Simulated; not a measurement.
Method: DFT PBE, scalar-relativistic, plane waves, PAW. Settings: cutoff 420 eV, Γ-centred meshes spaced at most about 0.3 Å⁻¹, and about 0.25 Å⁻¹ or finer for metals (2π included), Gaussian smearing. No spin polarisation.

All energies are static (0 K, no zero-point motion).

Two relaxed structures of Ir2Ru:

A.

```cif
data_structure
_symmetry_space_group_name_H-M 'P-3m1'
_symmetry_Int_Tables_number 164
_cell_length_a 2.7410
_cell_length_b 2.7410
_cell_length_c 13.1729
_cell_angle_alpha 90.000
_cell_angle_beta 90.000
_cell_angle_gamma 120.000
_cell_volume 85.71
loop_
_atom_site_label
_atom_site_type_symbol
_atom_site_symmetry_multiplicity
_atom_site_Wyckoff_symbol
_atom_site_fract_x
_atom_site_fract_y
_atom_site_fract_z
_atom_site_occupancy
Ru1 Ru 2 d 0.66667 0.33333 0.92050 1
Ir1 Ir 2 d 0.66667 0.33333 0.24452 1
Ir2 Ir 2 d 0.66667 0.33333 0.58466 1
```

B.

```cif
data_structure
_symmetry_space_group_name_H-M 'P-3m1'
_symmetry_Int_Tables_number 164
_cell_length_a 2.7205
_cell_length_b 2.7205
_cell_length_c 6.6744
_cell_angle_alpha 90.000
_cell_angle_beta 90.000
_cell_angle_gamma 120.000
_cell_volume 42.78
loop_
_atom_site_label
_atom_site_type_symbol
_atom_site_symmetry_multiplicity
_atom_site_Wyckoff_symbol
_atom_site_fract_x
_atom_site_fract_y
_atom_site_fract_z
_atom_site_occupancy
Ru1 Ru 1 a 0.00000 0.00000 0.00000 1
Ir1 Ir 2 d 0.33333 0.66667 0.67198 1
```

Question: Which form is favoured at zero pressure, and by what margin per atom?

Answer: B is lower, by 31 meV/atom. A has Ru and Ir ordered on hcp sites, space group P-3m1 (No. 164), 14.3 Å³/atom and no gap on its mesh; B has Ru and Ir ordered on fcc sites, space group P-3m1 (No. 164), 14.3 Å³/atom and no gap. In A, Ru has 9 Ru at 2.63–2.74 Å and 3 Ir at 2.69 Å; Ir on its first site has 3 Ru at 2.69 Å and 9 Ir at 2.74–2.75 Å; Ir on its second site has 12 Ir at 2.73–2.75 Å. In B, Ru is surrounded by 6 Ir at 2.69 Å and 6 Ru at 2.72 Å; around Ir lie 3 Ru at 2.69 Å and 9 Ir at 2.72–2.78 Å. Both come from invented guesses. Shaken at random and relaxed again, B came back. Checks on B: no imaginary mode at Γ (other wave vectors untested).

Spin–orbit coupling, which can matter for Ir, is left out. Cells without such a test can be saddle points.
